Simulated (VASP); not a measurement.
# HoSe (Pm-3m) in VASP: notebook, part 2 of 2

VASP 6.6.1. Earlier steps stand in the parts before.

## (4) Relaxation of cell and atoms, revPBE+D3, collinear spin, ferromagnetic start

Contents of INCAR:

```
  ALGO = Normal
  EDIFF = 1E-6
  EDIFFG = -0.02
  ENCUT = 600
  GGA = RE
  IBRION = 2
  ISIF = 3
  ISMEAR = -1
  ISPIN = 2
  IVDW = 11
  LASPH = T
  LCHARG = F
  LMAXMIX = 6
  LORBIT = 11
  LREAL = F
  LWAVE = F
  MAGMOM = 4 0
  NELM = 100
  NSW = 60
  PREC = Accurate
  SIGMA = 0.05
```

Contents of KPOINTS:

```
k-points
0
Gamma
  6 6 6
```

Contents of POSCAR:

```
HoSe
1.0
    3.4525344100      0.0000000000      0.0000000000
    0.0000000000      3.4525344100      0.0000000000
    0.0000000000      0.0000000000      3.4525344100
Ho Se
1 1
Direct
    0.0000000000      0.0000000000      0.0000000000
    0.5000000000      0.5000000000      0.5000000000
```

Potentials or basis: VASP PAW PBE potentials, release 64 (Ho, Se).

Command:

```bash
$ cat potpaw_PBE.64/Ho/POTCAR potpaw_PBE.64/Se/POTCAR > POTCAR
$ mpirun -np 1 vasp_std > vasp.out
```

OUTCAR:

```text
EDIFF = 1E-6
   EDIFFG = -0.02
   ENCUT = 600
   GGA = RE
   IBRION = 2
   ISIF = 3
   ISMEAR = -1
   ISPIN = 2
   IVDW = 11
   LASPH = T
   LORBIT = 11
   LREAL = F
   NELM = 100
   NSW = 60
   PREC = Accurate
 IVDW          = 11

 ion  position               nearest neighbor table
   1  0.000  0.000  0.000-   2 2.99   2 2.99   2 2.99   2 2.99   2 2.99   2 2.99   2 2.99   2 2.99

   2  0.500  0.500  0.500-   1 2.99   1 2.99   1 2.99   1 2.99   1 2.99   1 2.99   1 2.99   1 2.99

  LATTYP: Found a simple cubic cell.
 ALAT       =     3.4525344100

  Lattice vectors:

 A1 = (   3.4525344100,   0.0000000000,   0.0000000000)
 A2 = (   0.0000000000,   3.4525344100,   0.0000000000)
 A3 = (   0.0000000000,   0.0000000000,   3.4525344100)

[... 359 lines left out ...]
 cond. band min:       5.2990948141   @ k =   0.1667   0.1667   0.0000
 fundamental gap:      0.0680086385
 Fermi energy:         5.2678761574

 spin component 1

 k-point     1 :       0.0000    0.0000    0.0000
  band No.  band energies     occupation
      1     -41.5895      1.00000
      2     -17.0119      1.00000
      3     -17.0118      1.00000
      4     -17.0118      1.00000
      5      -9.2638      1.00000
      6       3.0703      1.00000
[... 416 lines left out ...]
      5      -7.4907      1.00000
      6      -0.1750      1.00000
[... 11 lines left out ...]
     18       9.0236      0.00000
     19      12.2194      0.00000
 Fermi energy:         5.2678761574

 spin component 2

 k-point     1 :       0.0000    0.0000    0.0000
  band No.  band energies     occupation
      1     -43.0991      1.00000
      2     -18.0671      1.00000
      3     -18.0671      1.00000
      4     -18.0671      1.00000
      5      -9.2655      1.00000
      6       2.3874      1.00000
[... 462 lines left out ...]
  FREE ENERGIE OF THE ION-ELECTRON SYSTEM (eV)
  ---------------------------------------------------
  free  energy   TOTEN  =       -13.6054793431 eV

  energy  without entropy=      -13.5726222467  energy(sigma->0) =      -13.58905079

 reached required accuracy - stopping structural energy minimisation

 total charge

# of ion       s       p       d       f       tot
--------------------------------------------------
    1        2.052   5.744   0.350  10.463  18.609
    2        1.438   2.446   0.027   0.000   3.910
--------------------------------------------------
tot          3.490   8.190   0.376  10.463  22.519

 magnetization (x)

# of ion       s       p       d       f       tot
--------------------------------------------------
    1        0.000   0.030   0.010  -3.320  -3.280
    2        0.001   0.004   0.002   0.000   0.007
--------------------------------------------------
tot          0.001   0.034   0.012  -3.320  -3.273
```

CONTCAR:

```text
HoSe
   1.00000000000000
     3.5876077509524609   -0.0000000000000000   -0.0000000000000000
    -0.0000000000000000    3.5876077509524609   -0.0000000000000000
     0.0000000000000000    0.0000000000000000    3.5876077509524609
  Ho              Se
     1     1
Direct
     0.0000000000000000    0.0000000000000000    0.0000000000000000
     0.5000000000000000    0.5000000000000000    0.5000000000000000

  0.00000000E+00  0.00000000E+00  0.00000000E+00
  0.00000000E+00  0.00000000E+00  0.00000000E+00
```

Run time: 3.4 min. Hardware: 1 thread of Intel Xeon 6975P-C (Granite Rapids), shared host; peak memory 0.22 GiB.

What came out:

```
Free energy                                           : -13.6055 eV
Relaxed volume                                        : 23.09 Å³/atom
Relaxed cell                                          : a = 3.588 Å, b = 3.588 Å, c = 3.588 Å, α = 90.00°, β = 90.00°, γ = 90.00°
Space group after relaxing (to 0.05 Å)                : Pm-3m (No. 221)
Energy gained by relaxing                             : 56.1 meV/atom
Ionic steps                                           : 5
Pressure after relaxing                               : -0.1 GPa
Band gap on the k mesh                                : none (metal or under the smearing width)
Net moment                                            : -3.28 μB per cell
Site moments                                          : Ho -3.28; Se +0.01 μB
Valence electrons inside the program's atomic spheres : Ho 18.61; Se 3.91
Dispersion energy per atom                            : -0.478 eV
```

Step by step:
| step | energy change (eV) | largest force (eV/Å) | pressure (GPa) | volume (Å³) |
| --- | --- | --- | --- | --- |
| 1 | 0.0000 | 0.0000 | 8.08 | 41.15 |
| 2 | -0.1037 | 0.0000 | -1.77 | 47.65 |
| 3 | -0.1122 | 0.0000 | 0.38 | 46.05 |
| 4 | -0.1121 | 0.0000 | -0.44 | 46.32 |
| 5 | -0.1122 | 0.0000 | -0.08 | 46.18 |

Final structure:
```
Ho Se
1.0
     3.58761    0.00000    0.00000
     0.00000    3.58761    0.00000
     0.00000    0.00000    3.58761
Ho Se
1 1
Cartesian
  0.0000 0.0000 0.0000
  1.7938 1.7938 1.7938
```

Caveat: the magnetic or orbital state may not be the lowest; the PAW data sets were made with another functional, which shifts forces and pressure a little; spin-orbit coupling is left out, which moves the levels of the heavy elements; without U or exact exchange the f levels are misplaced, which can close gaps and shift moments and volumes; pairwise dispersion overbinds metals, which lowers pressure and volume. With open d or f shells a metallic result of revPBE can be an artefact of self-interaction; +U or a hybrid may open a gap.

## (5) Relaxation of cell and atoms, revPBE+D3(BJ), collinear spin, ferromagnetic start

Edit INCAR of step 4 so:

```diff
@@ -9,3 +9,3 @@
   ISPIN = 2
-  IVDW = 11
+  IVDW = 12
   LASPH = T
```

KPOINTS is that of step 4.

POSCAR is that of step 4.

Command:

```bash
$ cat potpaw_PBE.64/Ho/POTCAR potpaw_PBE.64/Se/POTCAR > POTCAR
$ mpirun -np 1 vasp_std > vasp.out
```

Run time: 1.9 min. Hardware: 1 thread of Intel Xeon 6975P-C (Granite Rapids), shared host; peak memory 0.22 GiB.

The run converged. Its results:

```yaml
Free_energy: -14.1827 eV
Relaxed_volume: 22.36 Å³/atom
Relaxed_cell: a = 3.550 Å, b = 3.550 Å, c = 3.550 Å, α = 90.00°, β = 90.00°, γ = 90.00°
Space_group_after_relaxing_to_0.05_Å: Pm-3m (No. 221)
Energy_gained_by_relaxing: 31.6 meV/atom
Ionic_steps: 3
Pressure_after_relaxing: 0.0 GPa
Band_gap_on_the_k_mesh: none (metal or under the smearing width)
Net_moment: -3.30 μB per cell
Site_moments: Ho -3.29; Se +0.01 μB
Valence_electrons_inside_the_program's_atomic_spheres: Ho 18.62; Se 3.93
Dispersion_energy_per_atom: -0.788 eV
```

Step by step:
```tsv
step	energy change (eV)	largest force (eV/Å)	pressure (GPa)	volume (Å³)
1	0.0000	0.0000	6.09	41.15
2	-0.0572	0.0000	-1.62	45.99
3	-0.0632	0.0000	0.02	44.73
```

Final structure:
```xyz
2
Lattice="3.5497 0.0000 0.0000 0.0000 3.5497 0.0000 0.0000 0.0000 3.5497" Properties=species:S:1:pos:R:3 pbc="T T T"
Ho    0.0000    0.0000    0.0000
Se    1.7749    1.7749    1.7749
```

Levels at points of the mesh, in eV from the Fermi level:
Spin up:
| k point | band 8 | band 9 | band 10 | band 11 | band 12 | band 13 | band 14 | band 15 | band 16 | band 17 |
| --- | --- | --- | --- | --- | --- | --- | --- | --- | --- | --- |
| (0.00, 0.00, 0.00) | -2.18 | -0.77 | -0.77 | -0.56 | 0.15 | 0.15 | 0.15 | 0.90 | 0.90 | 0.90 |
| (0.50, 0.00, 0.00) | -2.57 | -0.59 | -0.23 | -0.11 | -0.11 | 0.47 | 0.67 | 0.96 | 0.96 | 4.75 |
| (0.50, 0.50, 0.00) | -1.77 | -0.93 | -0.21 | -0.21 | -0.05 | 0.01 | 1.00 | 1.00 | 1.04 | 2.15 |
| (0.50, 0.50, 0.50) | -5.57 | -0.52 | -0.18 | -0.18 | -0.18 | 1.02 | 1.02 | 1.02 | 3.91 | 3.91 |
Spin down:
```csv
k point,band 11,band 12,band 13,band 14,band 15,band 16,band 17,band 18,band 19
"(0.00, 0.00, 0.00)",-2.59,-1.97,-1.38,-1.38,-1.38,-0.80,-0.80,1.15,4.37
"(0.50, 0.00, 0.00)",-2.61,-2.09,-2.00,-2.00,-2.00,0.42,4.66,4.95,5.00
"(0.50, 0.50, 0.00)",-2.43,-2.07,-2.07,-1.96,-0.98,-0.75,1.94,2.16,2.16
"(0.50, 0.50, 0.50)",-2.83,-2.05,-2.05,-2.05,-1.94,3.78,3.78,3.78,6.78
```

Caveat: the magnetic or orbital state may not be the lowest; the PAW data sets were made with another functional, which shifts forces and pressure a little; spin-orbit coupling is left out, which moves the levels of the heavy elements; without U or exact exchange the f levels are misplaced, which can close gaps and shift moments and volumes; pairwise dispersion overbinds metals, which lowers pressure and volume. The state reached can hang on the start; a lower one may exist.

## (6) Overview

```csv
level,gap on the mesh (eV),pressure (GPa),moment (μB),relaxed volume (Å³/atom)
revPBE,none,0.0,3.50,24.22
revPBE+D2,none,-0.1,3.49,23.34
revPBE+D3,none,-0.1,3.28,23.09
revPBE+D3(BJ),none,0.0,3.30,22.36
```

Alike in all rows: task relaxation of cell and atoms; potentials or basis VASP PAW PBE potentials, release 64 (Ho, Se); spin collinear, ferromagnetic start; cell relaxed; k mesh 6 × 6 × 6; cutoff (eV) 600; smearing fermi-dirac 0.05 eV.

Caveats: the magnetic or orbital state may not be the lowest; the PAW data sets were made with another functional, which shifts forces and pressure a little; spin-orbit coupling is left out, which moves the levels of the heavy elements; without U or exact exchange the f levels are misplaced, which can close gaps and shift moments and volumes; pairwise dispersion overbinds metals, which lowers pressure and volume (some runs); the volume moved by over 15 % at a fixed basis, so the end points are rough (some runs); atom-pairwise D2, TS and ULG terms overbind metals (some runs).

Total energies depend on the potentials used, so only differences within one code and one set of settings carry meaning.
